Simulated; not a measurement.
An input:

```yaml
crystal:
  lattice:
    - [14.0, 0.0, 0.0]
    - [0.0, 14.4, 0.0]
    - [0.0, 0.0, 14.8]
  atoms:
    - { symbol: Th, position: [0.5, 0.5, 0.5], spin: 4.0 }
  symmetry: { detect: false, time_reversal: true }
hamiltonian:
  xc: r2scan
  pseudopotentials:
    kind: paw
    paw:
      Th: "pseudopotentials/Th.paw"
basis:
  ecutwfc: 500
  fft_grid_basis: typed
kpoints:
  mp_grid: { grid: [1, 1, 1], shift: [0, 0, 0] }
magnetization:
  spin_polarized: true
scf:
  occupations: { method: fermi_dirac, width: 0.01 }
```

and its output:

```
Warning: where an SCF of this run starts from atoms to list the orders of its open shells, Th (site 0, from 0) starts with 0.37 μB on its 5f shell and 1.63 μB on its 6d shell, in the place of the 4.00 μB that the deck gives it: its open shells can hold no more by Hund's first rule. To start from spheres of the given moment, type scf.initial_density.shell_occupations: []
Engine: dft, aarch64-unknown-linux-gnu
Pseudopotentials: kind: paw
Pseudopotential: Th, paw, valence charge 12, recommended cutoff 500 eV (meta_gga) 
Functional definition: r2SCAN
  parameter k0 = 0.174
  parameter k1 = 0.065
  parameter a1 = 4.9479
  exchange = r2scan_x(k0 = k0, k1 = k1, a1 = a1)
  correlation = r2scan_c
Crystal: 1 atoms, lattice volume = 2983.680 Å³
Basis set: ecut = 500 eV, 75747 PW (Γ), exchange–correlation on 432×432×432 points (64 copies of the dense FFT grid, shifted against one another)
Bands: 12, of which v1, the nominal top of the filled ones, is band 6 counted from 1 (5 counted from 0)
Symmetry: 1 space group operations
k-points: 1
Non-local potential: Th, projectors of the file, l = 0: 3, l = 1: 2, l = 2: 2, l = 3: 3
PAW form: soft (Blöchl's): semilocal exchange-correlation on the pseudo side does not see the compensation charge
PAW frozen core: Th, regenerated for the run's functional (the file was generated under x = pbe(κ = 0.804, μ = 0.2195149727645171), c = pbe(β = 0.06672455060314922))
PAW one-centre angular grid: Th, 974 points (default); XC on 160 Gauss nodes
Initial density: superposition of atomic densities (neutral atoms: chi_scale 0, normalization atom)
Starting moments: Σ|m| = 4 μB on 1 of 1 site
Initial wavefunctions: pseudopotential atomic-orbital guess
Functional: x = r2scan, c = r2scan; τ floored in thin density (d = 2e-4 eV/Å³)
iter 1 solved again at ethr=4.76e-4 eV; its pass at ethr=3.10e-3 eV (dr2=5.71e-2 eV) is discarded
SCF iter   1: F=—  HF=-13237.505013 eV  |F-HF|=—  |Δ(HF+E_count)|=         —  Δρ=9.78e-4 (↑9.78e-4 ↓2.00e-4)  dr2=5.73e-2  dr2_τ=6.84e-4  dr2_m=5.78e-3  M=2.000 μB ∫|m|=2.000 μB  β_m=1.00  ethr=4.76e-4  ⟨swp⟩=3.0  Hψ=633  notcnv=0
Mixer restart at iter 1: flushing history
automatic band count: the SCF goes on with 16 bands, as 12 were too few: the levels above may hold too much charge
automatic band count: the SCF goes on with 24 bands, as 16 were too few: the levels above may hold too much charge
spin=Collinear: Resta preconditioning applied to the charge; magnetization (m = ρ↑ − ρ↓) channel mixes plain (no charge-response kernel on spin).
...
SCF iter  19: F=—  HF=-13238.483079 eV  |F-HF|=—  |Δ(HF+E_count)|=   4.72e-3  Δρ=1.84e-4 (↑1.84e-4 ↓1.52e-4)  dr2=2.63e-3  dr2_τ=1.74e-5  dr2_m=1.82e-4  M=2.000 μB ∫|m|=2.633 μB  β_m=1.00  ethr=2.61e-5  ⟨swp⟩=4.0  Hψ=97  notcnv=0  defer=14  κ⁻¹=1.1e-3(r=6)
SCF iter  20: F=—  HF=-13238.485812 eV  |F-HF|=—  |Δ(HF+E_count)|=   2.73e-3  Δρ=1.54e-4 (↑1.54e-4 ↓1.46e-4)  dr2=1.97e-3  dr2_τ=7.53e-6  dr2_m=1.25e-4  M=2.000 μB ∫|m|=2.642 μB  β_m=1.00  ethr=2.19e-5  ⟨swp⟩=3.5  Hψ=95  notcnv=0  defer=14  κ⁻¹=4.2e-4(r=7)
SCF iter  21: F=—  HF=-13238.488787 eV  |F-HF|=—  |Δ(HF+E_count)|=   2.97e-3  Δρ=1.43e-4 (↑1.30e-4 ↓1.43e-4)  dr2=1.85e-3  dr2_τ=6.73e-6  dr2_m=1.08e-4  M=2.000 μB ∫|m|=2.658 μB  β_m=1.00  ethr=1.64e-5  ⟨swp⟩=3.0  Hψ=91  notcnv=0  defer=14  κ⁻¹=1.6e-4(r=8)
SCF iter  22: F=—  HF=-13238.491338 eV  |F-HF|=—  |Δ(HF+E_count)|=   2.55e-3  Δρ=1.38e-4 (↑1.37e-4 ↓1.38e-4)  dr2=1.86e-3  dr2_τ=1.09e-5  dr2_m=1.41e-4  M=2.000 μB ∫|m|=2.671 μB  β_m=1.00  ethr=1.54e-5  ⟨swp⟩=5.5  Hψ=99  notcnv=0  defer=15  κ⁻¹=1.8e-4(r=8)
SCF iter  23: F=—  HF=-13238.494358 eV  |F-HF|=—  |Δ(HF+E_count)|=   3.02e-3  Δρ=1.30e-4 (↑1.28e-4 ↓1.30e-4)  dr2=1.75e-3  dr2_τ=1.10e-5  dr2_m=1.25e-4  M=2.000 μB ∫|m|=2.695 μB  β_m=1.00  ethr=1.54e-5  ⟨swp⟩=3.0  Hψ=97  notcnv=0  defer=17  κ⁻¹=3.8e-4(r=8)
SCF iter  24: F=—  HF=-13238.499845 eV  |F-HF|=—  |Δ(HF+E_count)|=   5.49e-3  Δρ=1.00e-4 (↑1.00e-4 ↓8.92e-5)  dr2=8.76e-4  dr2_τ=4.53e-6  dr2_m=4.00e-5  M=2.000 μB ∫|m|=2.756 μB  β_m=1.00  ethr=1.46e-5  ⟨swp⟩=4.5  Hψ=112  notcnv=0  defer=17  κ⁻¹=6.9e-4(r=8)
SCF iter  25: F=—  HF=-13238.499828 eV  |F-HF|=—  |Δ(HF+E_count)|=   1.74e-5  Δρ=8.95e-5 (↑8.95e-5 ↓8.05e-5)  dr2=6.17e-4  dr2_τ=4.47e-6  dr2_m=5.16e-5  M=2.000 μB ∫|m|=2.742 μB  β_m=1.00  ethr=7.30e-6  ⟨swp⟩=3.5  Hψ=94  notcnv=0  defer=17  κ⁻¹=7.0e-4(r=8)
SCF iter  26: F=—  HF=-13238.501167 eV  |F-HF|=—  |Δ(HF+E_count)|=   1.34e-3  Δρ=7.51e-5 (↑7.51e-5 ↓6.76e-5)  dr2=3.88e-4  dr2_τ=2.40e-6  dr2_m=3.63e-5  M=2.000 μB ∫|m|=2.754 μB  β_m=1.00  ethr=5.14e-6  ⟨swp⟩=3.5  Hψ=96  notcnv=0  defer=17  κ⁻¹=1.4e-3(r=8)
SCF iter  27: F=—  HF=-13238.501567 eV  |F-HF|=—  |Δ(HF+E_count)|=   4.00e-4  Δρ=7.65e-5 (↑7.65e-5 ↓7.24e-5)  dr2=4.14e-4  dr2_τ=3.02e-6  dr2_m=5.23e-5  M=2.000 μB ∫|m|=2.750 μB  β_m=1.00  ethr=3.24e-6  ⟨swp⟩=3.0  Hψ=90  notcnv=0  defer=17  κ⁻¹=2.1e-3(r=8)
SCF iter  28: F=—  HF=-13238.501594 eV  |F-HF|=—  |Δ(HF+E_count)|=   2.68e-5  Δρ=7.48e-5 (↑7.48e-5 ↓7.23e-5)  dr2=3.96e-4  dr2_τ=2.57e-6  dr2_m=5.05e-5  M=2.000 μB ∫|m|=2.750 μB  β_m=1.00  ethr=3.24e-6  ⟨swp⟩=2.0  Hψ=67  notcnv=0  defer=17  κ⁻¹=1.0e-3(r=8)
SCF iter  29: F=—  HF=-13238.501270 eV  |F-HF|=—  |Δ(HF+E_count)|=   3.24e-4  Δρ=7.49e-5 (↑7.49e-5 ↓7.33e-5)  dr2=4.09e-4  dr2_τ=2.75e-6  dr2_m=5.16e-5  M=2.000 μB ∫|m|=2.748 μB  β_m=1.00  ethr=3.24e-6  ⟨swp⟩=2.5  Hψ=71  notcnv=0  defer=17  κ⁻¹=7.3e-3(r=7)
SCF iter  30: F=—  HF=-13238.503866 eV  |F-HF|=—  |Δ(HF+E_count)|=   2.60e-3  Δρ=8.62e-5 (↑8.46e-5 ↓8.62e-5)  dr2=4.68e-4  dr2_τ=7.50e-6  dr2_m=8.95e-5  M=2.000 μB ∫|m|=2.764 μB  β_m=1.00  ethr=3.24e-6  ⟨swp⟩=4.5  Hψ=127  notcnv=0  defer=17
Mixer restart at iter 30: flushing history
SCF iter  31: F=—  HF=-13238.504865 eV  |F-HF|=—  |Δ(HF+E_count)|=   9.99e-4  Δρ=9.39e-5 (↑9.39e-5 ↓6.76e-5)  dr2=4.66e-4  dr2_τ=2.84e-6  dr2_m=6.78e-5  M=2.000 μB ∫|m|=2.773 μB  β_m=1.00  ethr=3.24e-6  ⟨swp⟩=4.0  Hψ=102  notcnv=0  defer=17  κ⁻¹=1.0e0(r=1)
SCF iter  32: F=—  HF=-13238.505415 eV  |F-HF|=—  |Δ(HF+E_count)|=   5.50e-4  Δρ=1.03e-4 (↑1.03e-4 ↓6.41e-5)  dr2=5.22e-4  dr2_τ=2.88e-6  dr2_m=7.01e-5  M=2.000 μB ∫|m|=2.777 μB  β_m=1.00  ethr=3.24e-6  ⟨swp⟩=3.0  Hψ=77  notcnv=0  defer=17  κ⁻¹=1.0e0(r=1)
SCF iter  33: F=—  HF=-13238.507214 eV  |F-HF|=—  |Δ(HF+E_count)|=   1.80e-3  Δρ=1.27e-4 (↑1.27e-4 ↓7.05e-5)  dr2=7.24e-4  dr2_τ=1.41e-5  dr2_m=9.16e-5  M=2.000 μB ∫|m|=2.788 μB  β_m=1.00  ethr=3.24e-6  ⟨swp⟩=4.0  Hψ=106  notcnv=0  defer=17
Mixer restart at iter 33: flushing history
SCF iter  34: F=—  HF=-13238.507830 eV  |F-HF|=—  |Δ(HF+E_count)|=   6.16e-4  Δρ=1.48e-4 (↑1.48e-4 ↓6.61e-5)  dr2=9.46e-4  dr2_τ=3.89e-6  dr2_m=9.98e-5  M=2.000 μB ∫|m|=2.794 μB  ethr=3.24e-6  ⟨swp⟩=1.0  Hψ=162  notcnv=0
Mixer restart at iter 34: flushing history
iteration 34: the SCF's residuals had fallen too slowly under its mixing. It goes on by minimising its free energy, and can end on another state than longer mixing would; under `scf.algorithm: density_mixing` no SCF does so, but by `scf.convergence.dm_fallback`
```

The run was cut off at its time limit.

The run behind this was stopped at its time limit after 16 min of wall time on 2 threads (processor not recorded). The program was a development build.
